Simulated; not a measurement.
Two states of BaYb$_{2}$NiO$_{5}$

```
Ba Yb Ni O
1.0
    -0.08958    5.56364   -0.18260
     3.84159   -0.05878    0.00244
     1.87241    2.92906   -5.83499
Ba Yb Ni O
1 2 1 5
Direct
  0.55357 0.46611 0.00551
  0.22283 0.69738 0.54626
  0.74826 0.38767 0.40727
  0.99827 0.97246 0.99398
  0.33071 0.14149 0.72929
  0.91363 0.17008 0.65825
  0.66793 0.86312 0.27306
  0.09762 0.86298 0.29888
  0.01488 0.54304 0.00142
```

Level: PBE, with U = 4.96 eV and J = 0.73 eV on Ni d, U = 6.63 eV and J = 0.92 eV on Yb f (all-electron-ortho-atomic projectors); 420 eV; 4×5×3 (shifted by 0.5, 0.5, 0 steps) mesh; fermi-dirac occupations (width 0.0284 eV); the program, fixed geometry.

State A: Yb2 up, Yb3 up, Ni4 up (collinear spin). State B: Yb2 up, Yb3 down, Ni4 up (collinear spin).

**Question.** Which state is lower, and how do they differ?

**Answer.** State B is lower by 1.4 meV an atom at zero smearing. So small a gap isn't resolved on this mesh where a state is a metal.

```tsv
state	free energy (meV/atom)	largest moment in a small sphere (μB)	net moment (μB/cell)	gap on mesh (eV)	pressure (GPa)	largest force (eV/Å)
A	1.1	1.32	3.47	metal	13.2	8.06
B	0.0	1.31	1.67	metal	13.2	8.02
```

Origin: a strained cell with displaced atoms, so it need not be a known compound. Caveats: another magnetic order, which this cell may not hold, can open a gap; the k mesh is coarse if the cell is a metal; atoms or cell far from equilibrium.

Time and hardware: of two timed runs behind this (inputs of 9 atoms), the shorter took 9.6 min of wall time and the longer 12 min, on 2 threads of Arm Neoverse V2. Launch command: `dft run input.yaml --threads 2 --pin off --max-ram 5120MiB --backend cpu --events-out ev --progress --plain --runs-dir out`. The hosts were shared with other jobs. The program was a development build.
